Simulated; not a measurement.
# ThTe (PtS-type structure)

Computed with an electronic-structure code (plane waves, PAW, 420 eV cutoff): LDA, scalar-relativistic, no spin polarisation, Γ-centred 8×8×4 mesh, 0.05 eV Gaussian smearing. The datasets are the program's generated set soft_2.

```
Th Te
1.0
     3.80907    0.00000    0.00000
     0.00000    3.80907    0.00000
     0.00000    0.00000    9.71862
Th Te
2 2
Direct
  0.00000 0.50000 0.00000
  0.50000 0.00000 0.50000
  0.00000 0.00000 0.25000
  0.00000 0.00000 0.75000
```

This is a trial structure; measured cells of the compound in the Crystallography Open Database are in space group Pm-3m.

The run above is the reference. The same cell was run again with other input settings; several of them aren't fit for production, so the rows show the settings' effect and aren't properties of the material.

```tsv
keys changed	outcome	ΔE (meV/atom)	P (GPa)	gap on the mesh (eV)	cell moment (μB)	largest force component (eV/Å)	SCF iterations	rough core-seconds	new warnings
none (reference)	converged	0.0	0.0	metal	–	0.000	–	–	–
hamiltonian.hubbard: {"sites": [{"species": "Th", "l": "f", "u_eff": 4.0}], "double_counting": "fll"}; scf.n_extra_bands: 4	converged	–	1.9	metal	–	0.000	8	40	filled band counts differ across k points
hamiltonian.xc: "lda" → "pbe"	converged	–	3.8	metal	–	0.000	7	26	–
scf.mixing.preconditioner: "kerker"	converged	0.0	0.0	metal	–	0.000	8	26	–
scf.mixing.algorithm: "msr1"; scf.mixing.beta: 0.9; scf.mixing.ndim: 8; scf.mixing.preconditioner: "kerker"	converged	0.0	0.0	metal	–	0.000	7	40	–
```

ΔE is the energy with the smearing extrapolated to zero. It is left out where the change alters the Hamiltonian or the spin treatment. The varied runs start from atomic densities (corrected by the program's trained start where that serves), with the default search for lower states unless a row changes it.

**Question.** What happens with these changes: basis.ecutwfc: 420 → "350 eV"; basis.ecutrho_ratio: 4 → 8?

**Answer.** outcome converged, ΔE (meV/atom) 5.0, P (GPa) 0.0, gap on the mesh (eV) metal, largest force component (eV/Å) 0.000, SCF iterations 7, rough core-seconds 18, new warnings cutoff below recommended.

Changing scf.mixing.preconditioner only steers the path to self-consistency, so the energy stays within 0.5 meV/atom.

Of the reference: These numbers lack spin–orbit coupling.

Hardware used for the timed runs behind this: 4 threads of Arm Neoverse N1. The hosts were shared with other jobs. The program was a development build.
